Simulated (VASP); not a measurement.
# PbHfO3 in VASP: one cell, several levels of theory, part 2 of 2

The system is PbHfO3 (cubic perovskite), a generated structure that needn't be the ground state.

VASP 6.6.1, plane waves, PAW.

**3. r2SCAN**

File INCAR:

```
ENCUT = 520.000000
SIGMA = 0.010000
EDIFF = 1.00e-07
ALGO = Normal
METAGGA = R2SCAN
PREC = Accurate
IBRION = -1
ISIF = 2
ISMEAR = 0
NBANDS = 29
NELM = 120
NSW = 0
LASPH = .TRUE.
LCHARG = .FALSE.
LWAVE = .FALSE.
LREAL = .FALSE.
```

File KPOINTS:

```
KPOINTS created by Atomic Simulation Environment
0
Gamma
6 6 6
0 0 0
```

File KPOINTS_OPT:

```
special points
5
Reciprocal
0.0000000000 0.0000000000 0.0000000000 1
0.0000000000 0.5000000000 0.0000000000 1
0.5000000000 0.5000000000 0.0000000000 1
0.5000000000 0.5000000000 0.5000000000 1
0.0000000000 0.0000000000 0.5000000000 1
```

File POSCAR:

```
Pb Hf O
 1.0000000000000000
     4.1319958750674326    0.0000000000000000    0.0000000000000000
     0.0000000000000000    4.1319958750674326    0.0000000000000000
     0.0000000000000000    0.0000000000000000    4.1319958750674326
 Pb  Hf  O
   1   1   3
Cartesian
  0.0000000000000000 -0.0000000000000000  0.0000000000000000
  2.0659979375337159  2.0659979375337159  2.0659979375337159
  2.0659979375337159  2.0659979375337159  0.0000000000000000
  2.0659979375337159  0.0000000000000000  2.0659979375337159
  0.0000000000000000  2.0659979375337159  2.0659979375337159
```

Run with:

```console
$ mpirun -np 1 vasp_std
```

Printed to the terminal (iteration lines stand in OSZICAR):

```text
POSCAR found type information on POSCAR PbHfO
 POSCAR found :  3 types and       5 ions
 -----------------------------------------------------------------------------
|                                                                             |
|                                                                             |
|     You enforced a specific xc type in the INCAR file but a different       |
|     I HOPE YOU KNOW WHAT YOU ARE DOING!                                     |
|                                                                             |
 -----------------------------------------------------------------------------

 LDA part: xc-table for (None), standard interpolation
 POSCAR, INCAR and KPOINTS ok, starting setup
 FFT: planning ... GRIDC
 FFT: planning ... GRID_SOFT
 FFT: planning ... GRID
 WAVECAR not read
 entering main loop
 Start KPOINTS_OPT (optional k-point list driver)
k-point batch [1-5\5]
```

OSZICAR:

```text
N       E                     dE             d eps       ncg     rms          rms(c)
DAV:   1     0.345292995903E+03    0.34529E+03   -0.22343E+04  1160   0.165E+03
DAV:   2    -0.991498817878E+02   -0.44444E+03   -0.41922E+03  1262   0.462E+02
DAV:   3    -0.151117825255E+03   -0.51968E+02   -0.50864E+02  1423   0.156E+02
DAV:   4    -0.153149952950E+03   -0.20321E+01   -0.20208E+01  1399   0.308E+01
DAV:   5    -0.153218718385E+03   -0.68765E-01   -0.68733E-01  1546   0.585E+00    0.679E+01
DAV:   6    -0.132887395551E+03    0.20331E+02   -0.22998E+01  1446   0.407E+01    0.498E+01
DAV:   7    -0.133307812503E+03   -0.42042E+00   -0.23604E+00  1362   0.915E+00    0.266E+01
DAV:   8    -0.133372292823E+03   -0.64480E-01   -0.46714E-01  1435   0.642E+00    0.710E+00
DAV:   9    -0.133341780458E+03    0.30512E-01   -0.18113E-01  1484   0.343E+00    0.195E+00
DAV:  10    -0.133341106449E+03    0.67401E-03   -0.10874E-02  1545   0.861E-01    0.101E+00
DAV:  11    -0.133341438861E+03   -0.33241E-03   -0.39688E-03  1577   0.578E-01    0.335E-01
DAV:  12    -0.133341410578E+03    0.28284E-04   -0.27163E-04  1367   0.122E-01    0.231E-01
DAV:  13    -0.133341384596E+03    0.25982E-04   -0.80118E-05  1503   0.606E-02    0.307E-02
DAV:  14    -0.133341385486E+03   -0.88979E-06   -0.48211E-06  1439   0.151E-02    0.977E-03
DAV:  15    -0.133341384597E+03    0.88822E-06   -0.95133E-07  1351   0.740E-03    0.444E-03
DAV:  16    -0.133341384696E+03   -0.98343E-07   -0.11061E-07   918   0.228E-03
   1 F= -.13334138E+03 E0= -.13334138E+03  d E =-.178841E-87
       N       E                     dE             ncg
DAV:   1     0.161133890900E+04   -0.42886E+04      290
DAV:   2    -0.444952561237E+03   -0.20563E+04      323
DAV:   3    -0.672359075322E+03   -0.22741E+03      372
DAV:   4    -0.681007804618E+03   -0.86487E+01      344
DAV:   5    -0.681277508444E+03   -0.26970E+00      373
DAV:   6    -0.681285819893E+03   -0.83114E-02      405
DAV:   7    -0.681285999993E+03   -0.18010E-03      378
DAV:   8    -0.681286002476E+03   -0.24829E-05      400
DAV:   9    -0.681286002507E+03   -0.30976E-07      245
```

From OUTCAR:

```text
k-points           NKPTS =     20   k-points in BZ     NKDIM =     20   number of bands    NBANDS=     29

   NELECT =      42.0000    total number of electrons

   dimension x,y,z NGX =    32 NGY =   32 NGZ =   32
   dimension x,y,z NGXF=    64 NGYF=   64 NGZF=   64

  energy-cutoff  :      520.00
  volume of cell :       70.55
      direct lattice vectors                 reciprocal lattice vectors
     4.131995875  0.000000000  0.000000000     0.242013794  0.000000000  0.000000000
     0.000000000  4.131995875  0.000000000     0.000000000  0.242013794  0.000000000
     0.000000000  0.000000000  4.131995875     0.000000000  0.000000000  0.242013794

 k-points in reciprocal lattice and weights: KPOINTS created by Atomic Simulation Env
   0.00000000  0.00000000  0.00000000       0.005
   0.16666667  0.00000000  0.00000000       0.028
   0.33333333  0.00000000  0.00000000       0.028
   0.50000000  0.00000000  0.00000000       0.014
   0.16666667  0.16666667  0.00000000       0.056
   0.33333333  0.16666667  0.00000000       0.111
   0.50000000  0.16666667  0.00000000       0.056
   0.33333333  0.33333333  0.00000000       0.056
[... 12 more k-points ...]

 E-fermi :   3.9632

 k-point     1 :       0.0000    0.0000    0.0000
  band No.  band energies     occupation
      1     -25.8099      2.00000
      2     -25.8099      2.00000
      3     -25.8099      2.00000
      4     -14.2734      2.00000
      5     -13.5591      2.00000
      6     -13.5591      2.00000
      7     -12.3717      2.00000
      8     -12.3717      2.00000
      9     -12.3717      2.00000
     10     -12.2910      2.00000
     11     -12.2910      2.00000
     12      -2.3134      2.00000
     13       1.0809      2.00000
     14       1.0809      2.00000
     15       1.0809      2.00000
     16       2.7881      2.00000
     17       2.7881      2.00000
     18       2.7881      2.00000
     19       3.3053      2.00000
     20       3.3053      2.00000
     21       3.3053      2.00000
     22       8.6058      0.00000
     23       8.6058      0.00000
     24       8.6058      0.00000
     25      10.9489      0.00000
     26      10.9489      0.00000
     27      10.9489      0.00000
     28      12.8797      0.00000
     29      12.8797      0.00000

 k-point     2 :       0.1667    0.0000    0.0000
  band No.  band energies     occupation
      1     -25.8518      2.00000
      2     -25.8088      2.00000
      3     -25.8088      2.00000
      4     -14.1581      2.00000
      5     -13.5311      2.00000
      6     -13.4248      2.00000
      7     -12.3771      2.00000
      8     -12.3771      2.00000
      9     -12.3712      2.00000
     10     -12.3217      2.00000
     11     -12.2775      2.00000
     12      -2.5787      2.00000
     13       1.1365      2.00000
     14       1.1365      2.00000
     15       1.1587      2.00000
     16       2.6009      2.00000
     17       2.6009      2.00000
     18       2.7277      2.00000
     19       2.8012      2.00000
     20       3.2576      2.00000
     21       3.2576      2.00000
     22       8.6196      0.00000
     23       9.0965      0.00000
     24       9.0965      0.00000
     25       9.6039      0.00000
     26      10.8522      0.00000
     27      10.8522      0.00000
     28      12.9676      0.00000
     29      13.8184      0.00000

 k-point     3 :       0.3333    0.0000    0.0000
  band No.  band energies     occupation
      1     -25.9336      2.00000
      2     -25.8067      2.00000
      3     -25.8067      2.00000
      4     -13.9914      2.00000
      5     -13.4707      2.00000
      6     -13.0771      2.00000
      7     -12.3881      2.00000
      8     -12.3878      2.00000
      9     -12.3878      2.00000
     10     -12.3702      2.00000
     11     -12.2346      2.00000
     12      -3.0004      2.00000
     13       0.2278      2.00000
     14       1.2509      2.00000
     15       1.2509      2.00000
     16       2.2164      2.00000
     17       2.2164      2.00000
     18       2.6117      2.00000
     19       3.2080      2.00000
     20       3.2622      2.00000
     21       3.2622      2.00000
     22       7.7306      0.00000
     23       8.6475      0.00000
     24       9.6432      0.00000
     25       9.6432      0.00000
     26      11.1387      0.00000
     27      11.1387      0.00000
     28      13.0808      0.00000
     29      14.8557      0.00000

[... the tables of k-points 4 to 20 left out ...]

  Total       -0.7757971     -0.7757971     -0.7757971     -0.0000000      0.0000000     -0.0000000
  in kB      -17.6189130    -17.6189130    -17.6189130     -0.0000000      0.0000000     -0.0000000
  external PRESSURE =     -17.6189130 kB  Pullay stress =       0.0000000 kB

 POSITION                                       TOTAL-FORCE (eV/Angst)
 -----------------------------------------------------------------------------------
      0.00000      0.00000      0.00000         0.000000      0.000000      0.000000
      2.06600      2.06600      2.06600         0.000000      0.000000      0.000000
      2.06600      2.06600      0.00000         0.000000      0.000000      0.000000
      2.06600      0.00000      2.06600         0.000000      0.000000      0.000000
      0.00000      2.06600      2.06600         0.000000      0.000000      0.000000
 -----------------------------------------------------------------------------------
    total drift:                                0.000000     -0.000000     -0.000000

  FREE ENERGIE OF THE ION-ELECTRON SYSTEM (eV)
  ---------------------------------------------------
  free  energy   TOTEN  =      -133.3413846957 eV

  energy  without entropy=     -133.3413846957  energy(sigma->0) =     -133.34138470
```

Hardware: 1 MPI rank of Intel Xeon Platinum 8488C, shared host.

The levels at the points of KPOINTS_OPT are read from vasprun.xml.

Near the gap, in eV above the top of the last filled band v; c is the band after it:

| point | v−1 | v | c | c+1 |
| --- | --- | --- | --- | --- |
| Γ | -0.52 | -0.52 | 4.78 | 4.78 |
| X | -0.54 | 0.00 | 2.93 | 4.84 |
| M | -1.09 | 0.00 | 4.95 | 5.02 |
| R | -0.03 | -0.03 | 6.35 | 6.35 |

Gap with r2SCAN: 2.93 eV, valence top at M, conduction bottom at X. Least direct gap: 2.93 eV. Pressure: -1.76 GPa; the forces vanish within 0.01 eV/Å.

**4. Summary**

This closing draws on all 2 parts.

| level | gap (eV) | pressure (GPa) | unnamed code: gap (eV) | unnamed code: pressure (GPa) |
| --- | --- | --- | --- | --- |
| PBE | 2.46 | 2.55 | 2.47 | 4.20 |
| r2SCAN | 2.93 | -1.76 | 2.91 | 0.01 |

**Reading.** The gap spans 2.46 eV (PBE) to 2.93 eV (r2SCAN). Spin-orbit coupling is left out, though the cell holds Pb (Z = 82); in an element this heavy it can shift bands and gaps by tenths of an eV. The pressure is highest with PBE (2.5 GPa) and lowest with r2SCAN (-1.8 GPa), which orders the cells that they would relax to. The two programs agree on the gap within 0.03 eV, far less than the spread between functionals. Datasets and cutoffs are each program's own. VASP's cell holds 42 valence electrons and the unnamed code's 58.

Wall times with 5 atoms in the input: PBE single point, 33 s; r2SCAN single point, 84 s. They ran on one MPI rank of Intel Xeon Platinum 8488C. The times give a sense of scale, and aren't a controlled comparison. The machines were shared, so the times are rough.
